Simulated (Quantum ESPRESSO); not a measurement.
A run of Quantum ESPRESSO 7.5 is set up as follows.

pw.in

```
&CONTROL
  calculation = 'scf'
  prefix = 'pwscf'
  outdir = './tmp'
  pseudo_dir = './pseudo'
  tprnfor = .true.
  tstress = .true.
  disk_io = 'low'
/
&SYSTEM
  ibrav = 0
  celldm(1) = 8
  nat = 2
  ntyp = 2
  ecutwfc = 45
  ecutrho = 360
  nbnd = 21
  occupations = 'smearing'
  smearing = 'fd'
  degauss = 0.00367493
/
&ELECTRONS
  conv_thr = 4d-10
  electron_maxstep = 120
  mixing_beta = 0.05
  mixing_ndim = 12
/
ATOMIC_SPECIES
Pt   195.0840 pt_pbe_v1.4.uspp.F.UPF
Se    78.9710 se_pbe_v1.uspp.F.UPF
CELL_PARAMETERS alat
  0.0000000000000   0.7174929228379   0.7174929228379
  0.7174929228379   0.0000000000000   0.7174929228379
  0.7174929228379   0.7174929228379   0.0000000000000
ATOMIC_POSITIONS crystal
Pt    -0.0130560000    0.0184570000   -0.0096410000
Se     0.2503890000    0.2502790000    0.2670610000
K_POINTS automatic
6 6 6 0 0 0
HUBBARD {atomic}
U Pt-5d 4.5
```

File scf2.in:

```
&CONTROL
  calculation = 'scf'
  prefix = 'pwscf'
  outdir = './tmp'
  pseudo_dir = './pseudo'
  tprnfor = .true.
  tstress = .true.
  disk_io = 'low'
/
&SYSTEM
  ibrav = 0
  celldm(1) = 8
  nat = 2
  ntyp = 2
  ecutwfc = 45
  ecutrho = 360
  nbnd = 21
  occupations = 'smearing'
  smearing = 'fd'
  degauss = 0.00367493
/
&ELECTRONS
  conv_thr = 1d-11
  electron_maxstep = 120
  mixing_beta = 0.05
  mixing_ndim = 12
  startingpot = 'file'
  startingwfc = 'file'
/
ATOMIC_SPECIES
Pt   195.0840 pt_pbe_v1.4.uspp.F.UPF
Se    78.9710 se_pbe_v1.uspp.F.UPF
CELL_PARAMETERS alat
  0.0000000000000   0.7174929228379   0.7174929228379
  0.7174929228379   0.0000000000000   0.7174929228379
  0.7174929228379   0.7174929228379   0.0000000000000
ATOMIC_POSITIONS crystal
Pt    -0.0130560000    0.0184570000   -0.0096410000
Se     0.2503890000    0.2502790000    0.2670610000
K_POINTS automatic
6 6 6 0 0 0
HUBBARD {atomic}
U Pt-5d 4.5
```

Potentials or basis: GBRV 1.5 PBE.

Run with:

```bash
$ OMP_NUM_THREADS=1 pw.x -in pw.in > pw.out
$ OMP_NUM_THREADS=1 pw.x -in scf2.in > scf2.out
```

What does it give for the pressure?

-12.1 GPa.

Predict the largest force.

0.226 eV/Å.

Forces on the atoms (eV/Å):
```
Pt   0.045  0.220 -0.027
Se  -0.045 -0.220  0.027
```

Caveat: the k mesh is coarse; U without spin polarisation on a metal has little footing. The run has no spin-orbit coupling, so splittings on Pt are missing.

Cost: the PBE+U single point behind this (2 atoms in its input) needed 3.3 min on one thread of Arm Neoverse V1. The host was shared with other jobs.
